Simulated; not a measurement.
An input (plane waves, PAW) for SrCo₂P₂ in the ThCr2Si2-type structure that has something wrong with it:

```yaml
crystal:
  lattice:
    - [-1.893435672, 1.893435672, 5.7942432494]
    - [1.893435672, -1.893435672, 5.7942432494]
    - [1.893435672, 1.893435672, -5.7942432494]
  atoms:
    - { symbol: Sr, position: [0.0, 0.0, 0.0] }
    - { symbol: Co, position: [0.75, 0.25, 0.5], spin: 1.5 }
    - { symbol: Co, position: [0.25, 0.75, 0.5], spin: 1.5 }
    - { symbol: P, position: [0.3488345444, 0.3488345444, 0.0] }
    - { symbol: P, position: [0.6511654556, 0.6511654556, 0.0] }
basis:
  ecutwfc: 420
  ecutrho_ratio: 4
kpoints:
  mp_grid: { grid: [10, 10, 10], kspacing: 0.3 }
hamiltonian:
  xc: pbe
scf:
  occupations: { method: gaussian, width: 0.05 }
  max_iter: 75
output:
  forces: true
  stress: true
magnetization:
  spin_polarized: true
```

Launched as:
```sh
dft run input.yaml --threads 4 --pin off --max-ram 7168MiB --backend cpu --events-out ev --progress --plain --runs-dir out
```

**Question.** What is wrong with it?

**Answer.** Both a mesh and a spacing. Against the sound input: kpoints.mp_grid.kspacing: 0.3 (the cap on iterations is only a precaution).

What the program printed:

```
Error: invalid value for `kpoints.mp_grid.kspacing`: mutually exclusive with `grid` — set one or the other
```

The input was refused before any iteration. It ran for 0.03 s on 4 threads of AMD EPYC 9R45 96-Core Processor (Zen 5), with other jobs on the host, peak memory 0.1 GiB. The run before the change (PBE, 420 eV, 10×10×10 mesh) gave:

| run | P (GPa) | gap on the mesh (eV) | cell moment (μB) | largest force component (eV/Å) |
| --- | --- | --- | --- | --- |
| sound | 0.0 | metal | 0.79 | 0.001 |

The two runs also differ in their start: the sound one had the moments 0.00, 0.43, 0.43, 0.00, 0.00 μB typed, and went on from the state of an earlier run.

The start was a prototype's sites filled with these elements; the Crystallography Open Database holds the compound in this structure.

Of that run: The run wasn't fully tested for a lower electronic state.
